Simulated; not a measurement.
The calculation used DFT PBE, scalar-relativistic, plane waves, PAW. The screen uses 420 eV, coarse Γ-centred meshes (up to 0.6 Å⁻¹ on the start cell), Gaussian smearing of 0.15 eV, tolerances of 0.08 eV/Å and 0.8 GPa and 16 steps at most, with the symmetry of each start kept. No spin polarisation. Energies are free energies per atom, good to about 0.1 eV/atom between metallic cells, end volumes are rough, and groups of ends are read at 0.1 Å.

Two unrelaxed guesses for In2SiH2:

A.

Space group P-6m2 (No. 187). a = 3.750 Å, b = 3.750 Å, c = 6.487 Å, α = 90.00°, β = 90.00°, γ = 120.00°
```tsv
atom	site	symmetry	x	y	z
In	2g	3m.	0.0000	0.0000	0.8110
Si	1f	-6m2	0.6667	0.3333	0.5000
H	2h	3m.	0.3333	0.6667	0.4310
```

B.

Space group P6/mmm (No. 191). a = 4.539 Å, b = 4.539 Å, c = 5.490 Å, α = 90.00°, β = 90.00°, γ = 120.00°
| atom | site | symmetry | x | y | z |
| --- | --- | --- | --- | --- | --- |
| In | 2c | -6m2 | 0.3333 | 0.6667 | 0.0000 |
| Si | 1b | 6/mmm | 0.0000 | 0.0000 | 0.5000 |
| H | 2d | -6m2 | 0.3333 | 0.6667 | 0.5000 |

**Question.** Which is lower as given, and which after relaxing?

**Answer.** As given, A is lower by 0.34 eV/atom. Relaxed, A is lower by 0.54 eV/atom, so the order holds. A goes from P-6m2 at 15.8 Å³/atom to P-6m2 at 20.0 Å³/atom and gains 0.30 eV/atom. B goes from P6/mmm at 19.6 Å³/atom to P6/mmm at 17.4 Å³/atom and gains 0.10 eV/atom. The closest pair in A goes from H–H at 0.90 Å to H–H at 0.77 Å. The closest pair in B goes from Si–H, H–H and In–In at 2.62 Å to In–H at 2.33 Å. At the end: the shortest distance is 0.77 Å (H–H) in A and 2.33 Å (In–H) in B. A holds H–H pairs as short as in free H₂ molecules (shortest 0.77 Å); in B the shortest H–H distance is 2.68 Å. The lowest end among all the guesses of this search lies 0.23 eV/atom under the better of the two.

With hydrogen, zero-point motion can shift such differences by 10 meV/atom or more.

Of two of the runs behind this (PBE cell relaxation; inputs of 5 atoms), the shorter needed 8.4 s of wall time and the longer 18 s, on one thread of Arm Neoverse V1. Launch command: `dft run input.yaml --threads 1 --pin off --max-ram 2560MiB --backend cpu --events-out ev --progress --plain --runs-dir out`. The hosts were shared, and the program was a development build.
